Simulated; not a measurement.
This Zn₃CdTe₄ structure is the end of a relaxation. The cell was found from a structure generator's guess, not taken from experiment.

Theory: DFT PBE, scalar-relativistic, plane waves, PAW. Cutoff 420 eV, Γ-centred mesh, Gaussian smearing, no spin polarisation.

```
Zn Cd Te
1.0
     4.43807    0.00000    0.00000
     0.00000    8.89850    0.00000
     0.00000    0.00000    6.29377
Zn Cd Te
3 1 4
Direct
  0.00000 0.75819 0.00030
  0.50000 0.00000 0.50089
  0.00000 0.24181 0.00030
  0.50000 0.50000 0.50080
  0.50000 0.76198 0.75948
  0.00000 0.00000 0.25757
  0.50000 0.23802 0.75948
  0.00000 0.50000 0.22118
```

Formation energies are uncorrected and refer to the elements' standard structures at the same level.

**Question.** What space group does it have?

**Answer.** Pmm2 (No. 25), with Zn and Cd ordered on zinc blende sites. Conventional cell: a = 4.438 Å, b = 8.899 Å, c = 6.294 Å. Around Zn on a site of symmetry m lie 4 Te at 2.69 Å; Zn on a site of symmetry mm2 has 4 Te at 2.67–2.70 Å; Cd has 4 Te at 2.83–2.84 Å; Te on a site of symmetry m is surrounded by 3 Zn at 2.67–2.69 Å and 1 Cd at 2.84 Å; 2 more sites not described.

**Question.** What is its formation energy per atom?

**Answer.** −0.459 eV/atom. A negative formation energy is needed for stability but isn't enough: competing phases decide.

**Question.** Is it a metal?

**Answer.** No, the gap on the 6×4×6 mesh is 0.87 eV.

The last run used a 6×4×6 mesh (in the run's order of axes) for its 8-atom cell and Gaussian smearing of 0.02 eV. These runs have no spin–orbit coupling, which can matter for Te. Kohn–Sham gaps at this level usually fall short of measured ones. The missing spin–orbit coupling can work the other way here. The reference form of Te is held partly by dispersion forces, which this level lacks. A later test with randomly moved atoms came back to the same energy, though modes that don't fit the test's cell weren't probed.

Wall time of the runs with 8 atoms in the input, where recorded: PBE single point, 14 s; PBE cell relaxation (2 runs), 93 s to 3.6 min each. They ran on one thread of Intel Xeon 6975P-C (Granite Rapids). Launch command: `dft run input.yaml --threads 1 --pin off --max-ram 2560MiB --backend cpu --events-out ev --progress --plain --runs-dir out`. This isn't a like-for-like benchmark. The hosts were shared with other jobs. The program was a development build.
